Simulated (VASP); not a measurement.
# PN: screened Coulomb integrals of an active space by constrained RPA

PN, molecule in box, 2 atoms in the cell.

| Functional | Screened Coulomb integral, mean over all pairs of target states (eV) | Bare Coulomb integral, mean over all pairs (eV) | Time (s) |
|---|---|---|---|
| LDA | 7.65 | 11.26 | 40 |
| PBE | 7.67 | 11.26 | 36 |
| r2SCAN | 7.97 | 11.27 | 71 |

Limits: bands 6 and 7 have equal energies, and equal levels are mixed arbitrarily, so single integrals with them aren't fixed; the molecule sits in a small periodic box, whose images bear on all the integrals, and no larger one was tried.

## Input of the first row

INCAR.step1:
```
SYSTEM = PN
ENCUT = 420 ; PREC = Accurate
ISMEAR = -1 ; SIGMA = 0.02
LASPH = .True. ; EDIFF = 1E-7
GGA = CA ; ALGO = Normal
NELM = 150 ; LWAVE = .True.
LCHARG = .False.
```

INCAR.step2, as INCAR.step1 but for:
```
- ALGO = Normal
- NELM = 150
+ ALGO = Exact
+ NELM = 1
+ NBANDS = 125
+ LOPTICS = .True.
```

INCAR.step3:
```
SYSTEM = PN
ENCUT = 420 ; PREC = Accurate
ISMEAR = -1 ; SIGMA = 0.02
LASPH = .True. ; GGA = CA
ALGO = CRPA ; NBANDS = 128
ENCUTGW = 90 ; PRECFOCK = Fast
LOCALIZED_BASIS = BLOCH ; LWAVE = .False.
LCHARG = .False. ; NCRPA_BANDS = 5 6 7
NTARGET_STATES = 5 6 7
```

KPOINTS:
```
k-points
0
Gamma
  1 1 1
```

POSCAR:
```
PN
1.0
    5.0000000000      0.0000000000      0.0000000000
    0.0000000000      5.0000000000      0.0000000000
    0.0000000000      0.0000000000      6.4900000000
N P
1 1
Direct
    0.5000000000      0.5000000000      0.3851412900
    0.5000000000      0.5000000000      0.6148587100
```

Commands (each step's output is kept before the next begins):
```
cat potpaw_LDA.64/N_GW/POTCAR potpaw_LDA.64/P_GW/POTCAR > POTCAR
cp INCAR.step1 INCAR
mpirun -np 4 vasp_std > vasp.out
cp INCAR.step2 INCAR
mpirun -np 4 vasp_std > vasp.out
cp INCAR.step3 INCAR
mpirun -np 4 vasp_std > vasp.out
```

Changes of the last row against the first:
```
(all steps)
- GGA = CA
+ METAGGA = R2SCAN
+ LMIXTAU = True
- cat potpaw_LDA.64/N_GW/POTCAR potpaw_LDA.64/P_GW/POTCAR > POTCAR
+ cat potpaw_PBE.64/N_GW/POTCAR potpaw_PBE.64/P_GW/POTCAR > POTCAR
```

VASP 6.6.1 took 40 s on 4 cores (Intel Xeon Platinum 8488C (Sapphire Rapids)), a shared host.
